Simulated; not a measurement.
**NbO (CsCl type): equation of state and elastic constants**

The task here is to estimate one member of a computed series from the others.

Program: an electronic-structure code. Level of theory: DFT PBEsol, scalar-relativistic, plane waves, PAW. These are calculated values, not measurements.

### Starting point

Symmetry: Pm-3m, No. 221, cubic system. Conventional cell: a = 2.776 Å, b = 2.776 Å, c = 2.776 Å, α = 90.00°, β = 90.00°, γ = 90.00°. Around Nb (site symmetry m-3m) lie 8 O at 2.40 Å. Around O (site symmetry m-3m) lie 8 Nb at 2.40 Å.

Structure file:

```cif
data_structure
_symmetry_space_group_name_H-M 'Pm-3m'
_symmetry_Int_Tables_number 221
_cell_length_a 2.7756
_cell_length_b 2.7756
_cell_length_c 2.7756
_cell_angle_alpha 90.000
_cell_angle_beta 90.000
_cell_angle_gamma 90.000
_cell_volume 21.38
loop_
_atom_site_label
_atom_site_type_symbol
_atom_site_symmetry_multiplicity
_atom_site_Wyckoff_symbol
_atom_site_fract_x
_atom_site_fract_y
_atom_site_fract_z
_atom_site_occupancy
Nb1 Nb 1 a 0.00000 0.00000 0.00000 1
O1 O 1 b 0.50000 0.50000 0.50000 1
```

This cell comes from an earlier session at PBEsol: 10.692 Å³/atom at 0.00 GPa, on a 12×12×12 mesh.

Volume factors to run: 0.980, 1.020, 0.960, 1.040.

Set-up of the first run:

Input file input.yaml:

```yaml
crystal:
  lattice:
    - [2.7569973051, 0.0, 0.0]
    - [0.0, 2.7569973051, 0.0]
    - [0.0, 0.0, 2.7569973051]
  atoms:
    - { symbol: Nb, position: [0.0, 0.0, 0.0], spin: 0.05 }
    - { symbol: O, position: [0.5, 0.5, 0.5] }
basis:
  ecutwfc: 420
  ecutrho_ratio: 4
kpoints:
  mp_grid: { grid: [12, 12, 12] }
hamiltonian:
  xc: pbesol
scf:
  occupations: { method: gaussian, width: 0.05 }
output:
  forces: true
  stress: true
  eigenvalues: true
  populations: true
magnetization:
  spin_polarized: true
```

Started as:

```
> dft run input.yaml --threads 4 --pin off --max-ram 4096MiB --backend cpu --events-out ev --progress --plain --runs-dir out
```

Among the steps run: Volume × 0.980; Scaling the volume by 1.020; Scaling the volume by 0.960; At 1.040 of the relaxed volume.

One of the session's tables, all rows but one given; the rest of the session is left out.

It belongs to the step «Energy and pressure against volume». 

| volume (Å³/atom) | energy (meV/atom) | pressure (GPa) |
| --- | --- | --- |
| 10.264 | 14.71 | 11.52 |
| 10.478 | ? | ? |
| 10.692 | 0.00 | 0.00 |
| 10.906 | 3.38 | -4.87 |
| 11.120 | 12.82 | -9.17 |

Estimate the missing values for volume (Å³/atom) = 10.478.

Worked estimate for «energy (meV/atom)». A straight line through the neighbours (10.264, 14.71) and (10.692, 0.00) gives 14.71 + (0.00 − 14.71) × (10.478 − 10.264) / (10.692 − 10.264) = 7.36; a parabola fitted to 3 rows on both sides gives 3.78.

The run gave: energy (meV/atom): 3.52; pressure (GPa): 5.45. In «energy (meV/atom)» the line misses by +3.84 and the parabola by +0.26.

To keep in mind: Warnings in the runs' records: seeded moment not kept.

Timing: 6 of the runs behind this (inputs of 2 atoms) needed 8.3 to 42 s of wall time each (median 9.3 s), on 4 threads of Intel Xeon at 2.5 GHz (Skylake/Cascade Lake). Of these: PBEsol single point (4 runs), 8.3 to 9.5 s each; PBEsol elastic-constant run, 42 s. The times give a sense of scale, and aren't a controlled comparison. The hosts were shared, so the times are rough. The program was a development build.
